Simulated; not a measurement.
Below is a relaxed structure of GePt₃. The cell was found from a structure generator's guess, not taken from experiment.

The calculation used an electronic-structure code, DFT PBE, scalar-relativistic, plane waves, PAW. Cutoff 420 eV, Γ-centred mesh, Gaussian smearing, no spin polarisation.

```cif
data_structure
_symmetry_space_group_name_H-M 'P 1'
_symmetry_Int_Tables_number 1
_cell_length_a 5.4463
_cell_length_b 5.4463
_cell_length_c 3.6359
_cell_angle_alpha 90.000
_cell_angle_beta 90.000
_cell_angle_gamma 120.000
_cell_volume 93.40
loop_
_atom_site_label
_atom_site_type_symbol
_atom_site_fract_x
_atom_site_fract_y
_atom_site_fract_z
_atom_site_occupancy
Ge1 Ge 0.00000 0.00000 0.00000 1
Pt1 Pt 0.17390 0.82610 0.50000 1
Pt2 Pt 0.17390 0.34781 0.50000 1
Pt3 Pt 0.65219 0.82610 0.50000 1
```

Energies over the elements count from the elements' standard structures at the same level, with no fitted energy shifts.

Q: Find its symmetry and describe it.

A: P-6m2 (No. 187). Conventional cell: a = 5.446 Å, c = 3.636 Å. Ge is surrounded by 6 Pt at 2.45 Å; Pt has 2 Ge at 2.45 Å, 2 Pt at 2.60 Å and 2 Pt at 2.84 Å.

Q: How far does it lie from the elements in energy?

A: +0.13 eV/atom. The separate elements lie lower, so it is unstable against them.

Q: Is it a metal?

A: Yes, bands cross the Fermi level on the 12×12×12 mesh.

The last run used a 12×12×12 mesh for its 4-atom cell and Gaussian smearing of 0.10 eV. Spin–orbit coupling, which can matter for Pt, is left out. A later test with randomly moved atoms led to a structure 25 meV/atom lower, so this end is a saddle point or a shallow minimum.

Wall-clock times with 4 atoms in the input, where recorded: PBE single point, 1.7 s; PBE cell relaxation (2 runs), 23 to 45 s each. They ran on 4 threads of AMD EPYC 7R43 (Zen 3). Launch command: `dft run input.yaml --threads 4 --pin off --max-ram 8192MiB --backend cpu --events-out ev --progress --plain --runs-dir out`. This isn't a like-for-like benchmark. The hosts were shared, and the program was a development build.
